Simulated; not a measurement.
Ligand exchange: C3H7Br + InH2(SH) → C3H8S + InH2Br

Species: C3H7Br (1-bromopropane) `CCCBr`, singlet; InH2(SH), singlet; C3H8S (1-propanethiol) `CCCS`, singlet; InH2Br `[Br][InH2]`, singlet. The partners trade Br for SH: C–Br and In–SH bonds give way to C–SH and In–Br.

Shapes, held fixed at every level: PBE0-D4/def2-TZVP. Flexible molecules stand in one conformer, not always the lowest. Programs: an electronic-structure code. Electronic energies: no zero-point or thermal term.

(1) Estimate ΔE of this reaction.

## Answers

(1) The highest level, CCSD(T)/def2-TZVPP, gives ΔE = -40.8 kJ/mol; the levels span -45.4 to -40.4. The column of differences is taken from that level and isn't an error. No measured value is set beside it here. For atoms past krypton def2 sets carry core potentials with scalar relativity. Relativity is left out for Br unless named. Correlated rows may include outer-core shells of Br, In, which these sets cover unevenly. Core time is wall time times threads, on shared x86 and Arm servers, and rough.

| level | kind | ΔE (kJ/mol) | less CCSD(T)/def2-TZVPP | core time (sum over the molecules) |
| --- | --- | --- | --- | --- |
| PBE-D4/def2-TZVPP | GGA | -40.4 | +0.4 | 30 s |
| B3LYP-D4/def2-TZVPP | global hybrid | -44.6 | -3.8 | 54 s |
| PBE0-D4/def2-TZVPP | global hybrid | -45.4 | -4.6 | 34 s |
| B2PLYP/def2-TZVPP | double hybrid | -43.6 | -2.8 | 66 s |
| MP2/def2-TZVPP | perturbation theory | -40.4 | +0.4 | – |
| CCSD/def2-TZVPP | coupled cluster or CI | -43.2 | -2.4 | – |
| CCSD(T)/def2-TZVPP | coupled cluster or CI | -40.8 | 0.0 | 22 min |

Cost: 24 timed runs behind this (inputs of 4 to 12 atoms) needed 1.1 s to 3.4 min of wall time each (median 3.1 s), on 1 to 4 threads of various Arm Neoverse and Intel Xeon processors (where recorded). For example: PBE-D4/def2-TZVPP single point (4 runs), 1.1 to 2.6 s each on 2 to 4 threads; CCSD(T)/def2-TZVPP single point (4 runs), 5 s to 3.1 min each on 2 to 4 threads. Each time covers all that its run computed. Some hosts were shared, so the times are rough. The program was a development build.
